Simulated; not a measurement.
Level of theory: DFT PBE, scalar-relativistic, plane waves, PAW. All cells share a 420 eV cutoff and Γ-centred k meshes spaced at most about 0.3 Å⁻¹ (2π included). No spin polarisation.

All energies are static (0 K, no zero-point motion).

Two relaxed structures of Ca3SiS:

A.

```
Ca Si S
1.0
     5.23270    0.00000    0.00000
     0.00000    5.23270    0.00000
     0.00000    0.00000    5.23270
Ca Si S
3 1 1
Direct
  0.50000 0.00000 0.50000
  0.00000 0.50000 0.50000
  0.50000 0.50000 0.00000
  0.00000 0.00000 0.00000
  0.50000 0.50000 0.50000
```

B.

```
Ca Si S
1.0
     5.30879    0.00000    0.00000
     0.00000    5.19274    0.00000
    -0.26492    0.00000    5.48771
Ca Si S
3 1 1
Direct
  0.48568 0.50000 0.42473
  0.56655 0.00000 0.99827
  0.00088 0.00000 0.45383
  0.94668 0.50000 0.11116
  0.50020 0.00000 0.51201
```

Question: Which is lower in energy, and by how much?

Answer: B is lower, by 21 meV/atom. A has the antiperovskite type, space group Pm-3m (No. 221), 28.7 Å³/atom and a gap of 0.13 eV on its mesh; B has space group Pm (No. 6), 30.3 Å³/atom and a gap of 0.63 eV. Counting S or Si atoms around Ca (for each partner element, those within 1.25 times its shortest distance or 1.15 times the sum of covalent radii, where it is the nearest in units of that sum or under 1.3; a plus sign parts groups by distance over the sum of covalent radii), A has Ca 2+4 and B has Ca 2+2. The lower one is the more open, so pressure narrows the difference. In A, Ca has 2 S at 2.62 Å, 4 Si at 3.70 Å and 8 Ca at 3.70 Å; Si is surrounded by 12 Ca at 3.70 Å; S has 6 Ca at 2.62 Å. In B, Ca on its first site is surrounded by 2 S at 2.64 Å, 1 Si at 3.06 Å and 1 Si at 3.27 Å; Si has 6 Ca at 3.06–3.33 Å; S is surrounded by 5 Ca at 2.64–2.69 Å and 1 Ca at 2.86 Å; 2 more sites not described. Origin: A, invented; B, invented, then shaken at random and relaxed again. Shaken at random and relaxed again, A falls into B, 21 meV/atom lower, so it is a saddle point or a shallow minimum.

Kohn–Sham gaps at this level usually fall short of measured ones. Cells without such a test can be saddle points.
